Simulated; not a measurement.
Calculated 113In NMR of the central transition for In₂O₃

Cell: a structure deposited in the COD whose atoms were relaxed with PBE, the cell held.

Space group R-3c:H (No. 167); a = 5.4870, c = 14.5100 Å, γ = 120.00°.

| site | Wyckoff | site symmetry | x | y | z |
| --- | --- | --- | --- | --- | --- |
| In | 12c | 3. | 0.0000 | 0.0000 | 0.8579 |
| O | 18e | .2 | 0.9626 | 0.3333 | 0.0833 |

One atom of each set is listed; the run and its k-mesh use a cell of 10 atoms with edges of 5.78, 5.78, 5.78 Å.

Method: Kohn–Sham DFT, PBEsol, plane waves and PAW, scalar-relativistic, 420 eV cutoff, Γ-centred 7×7×7 k-points, Fermi–Dirac smearing 0.02 eV.

113In has I = 9/2 and Q = 761.0 mb (Pyykkö 2018); at 9.4 T its Larmor frequency is ν₀ = 88.0 MHz (from the bare nuclear moment; shielding lowers the observed one by a per cent or two). Only the quadrupole interaction is simulated: positions count from each site's isotropic chemical shift, and shift anisotropy, dipolar and J coupling are left out.

(1) Give C_Q, η, the quadrupolar product P_Q = |C_Q|(1 + η²/3)^½, the second-order isotropic shift and the breadth of the pattern (static powder) for each In site.

Results:

(1) 

```
site         first shell  C_Q (MHz)     η  P_Q (MHz)  δ_QIS (ppm)  breadth (kHz)
  In  6 O at 2.12–2.26 Å       88.5  0.00       88.5        -1402            643
```

δ_QIS = −(ν_Q²/30ν₀²)[I(I+1) − 3/4](1 + η²/3) × 10⁶ ppm with ν_Q = 3|C_Q|/[2I(2I−1)]; it falls as 1/B₀² in ppm, and the breadth as 1/B₀ in kHz.

An axis of threefold or higher order runs through In, so V_zz lies along it and η is zero.

Without spin–orbit coupling (the program notes it for In) the gradients can shift by some per cent, and by up to a factor of two, as the program warns.

The run behind this (10 atoms in its input) took 6 s (wall time) on 4 threads of Arm Neoverse V2, with a peak memory of 0.67 GiB. The command was `dft run input.yaml --threads 4 --pin off --max-ram 8192MiB --backend cpu --events-out ev --progress --plain --runs-dir out`. The host was shared, so the time is rough. The program was a development build.
